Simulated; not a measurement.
The calculation used DFT PBE, scalar-relativistic, plane waves, PAW. All cells share a 420 eV cutoff and Γ-centred k meshes spaced about 0.3 Å⁻¹ or finer (0.25 for metals, 2π included). No spin polarisation.

Relaxed structures of TaSnO, with energies over the first row. Coordination counts O atoms around Sn and Ta (those within 1.25 times the shortest such distance or 1.15 times the sum of covalent radii; a plus sign parts nearer from farther groups; the shortest distance is added where it is long for a bond).

```
#    form               sites  V (Å³/atom)             coordination  ΔE (meV/atom)
1    I4mm  Ta 2a; Sn 2a; O 2a         16.7  Ta 4, Sn 1+4 from 3.0 Å              0
2  P4/mmm  Ta 1a; Sn 1c; O 1b         21.2    Ta 2, Sn 8 from 3.5 Å             17
3    Fmm2  Ta 4a; Sn 4a; O 4a         22.2  Ta 2, Sn 1+2 from 3.8 Å             54
```

A further structure, relaxed alike:

```xyz
3
Lattice="3.0009 0.0000 0.0000 0.0000 3.0009 0.0000 0.0000 0.0000 5.8467" Properties=species:S:1:pos:R:3 pbc="T T T"
Ta    1.5005    1.5005    2.9233
Sn    1.5005    1.5005    0.0000
O     0.0000    0.0000    2.9233
```

**Question.** Place it among the others.

**Answer.** It is the lowest, 71 meV/atom below row 1, with space group P4/mmm (No. 123) and 17.6 Å³/atom. Counting O atoms around Sn and Ta, this cell has Ta 4, Sn 8 from 3.6 Å and row 1 has Ta 4, Sn 1+4 from 3.0 Å. Ta is surrounded by 4 O at 2.12 Å, 2 Sn at 2.92 Å and 4 Ta at 3.00 Å; Sn has 2 Ta at 2.92 Å and 4 Sn at 3.00 Å; O has 4 Ta at 2.12 Å.

For metals, differences of a few meV/atom aren't resolved. Weakly bound directions are ill-defined at this level, which has no dispersion term (Fmm2), and this can change margins and order among such cells. These runs have no spin–orbit coupling, which can matter for Ta. In P4/mmm at 17.6 Å³/atom, I4mm, P4/mmm at 21.2 Å³/atom, Fmm2 an odd number of electrons in the primitive cell allows no gap without spin; a larger cell or a magnetic state could open one. Trial moments fell under 0.15 μB along the way in P4/mmm, I4mm and Fmm2; another start might hold them. With atoms moved at random, row 2 (by 97 meV/atom) fell into a lower structure. Row 1, row 3 and the further cell had no clear such test and can be saddle points. Some types were kept out of the candidates beforehand, so the set may lack a known form.

Wall-clock times with 3 atoms in the input, where recorded: PBE single point (8 runs), 5.6 to 23 s each; PBE cell relaxation (4 runs), 22 s to 4.7 min each. They ran on one thread of Arm Neoverse V2. Launch command: `dft run input.yaml --threads 1 --pin off --max-ram 2560MiB --backend cpu --events-out ev --progress --plain --runs-dir out`. The times give a sense of scale, and aren't a controlled comparison. The hosts were shared with other jobs. The program was a development build.
